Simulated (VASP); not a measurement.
Wanted: the native input for a VASP 6.6.1 run.

* Task: single point
* Functional: r2SCAN
* Potentials or basis: VASP PAW PBE potentials, release 64 (H)
* Cutoff: 520 eV
* k mesh: 1 × 1 × 1
* Occupations: gaussian, width 0.02 eV
* Spin: no spin polarisation
* Further INCAR settings: ALGO = Normal; EDIFF = 1e-07

The structure of H2 lies in POSCAR:

```
H
1.0
   10.0000000000      0.0000000000      0.0000000000
    0.0000000000     10.5000000000      0.0000000000
    0.0000000000      0.0000000000     11.0000000000
H
2
Direct
    0.5000000000      0.5000000000      0.4655300000
    0.5000000000      0.5000000000      0.5344700000
```

The input as run:

INCAR

```
SYSTEM = H
PREC = Accurate
ENCUT = 520
EDIFF = 1E-7
ISMEAR = 0
SIGMA = 0.02
LREAL = .False.
LASPH = .True.
NELM = 100
ALGO = Normal
ISIF = 2
LWAVE = .False.
LCHARG = .True.
METAGGA = R2SCAN
LMIXTAU = .True.
LELF = .True.
LVHAR = .True.
```

KPOINTS

```
Automatic mesh
0
Gamma
  1 1 1
  0 0 0
```

Potentials or basis: VASP PAW PBE potentials, release 64 (H).

Command:

```console
$ cat potpaw_PBE.64/H/POTCAR > POTCAR
$ mpirun -np 1 vasp_std > vasp.out
```

Results of the run:

```yaml
Largest_force: 0.583 eV/Å
Gap_between_the_frontier_levels: 10.91 eV
```

Caveat: the PAW data sets were made with another functional, which shifts forces and pressure a little.

It took 5.3 min on 1 thread of Intel(R) Xeon(R) 6975P-C (Granite Rapids), on a shared host, peak memory 1.1 GiB.
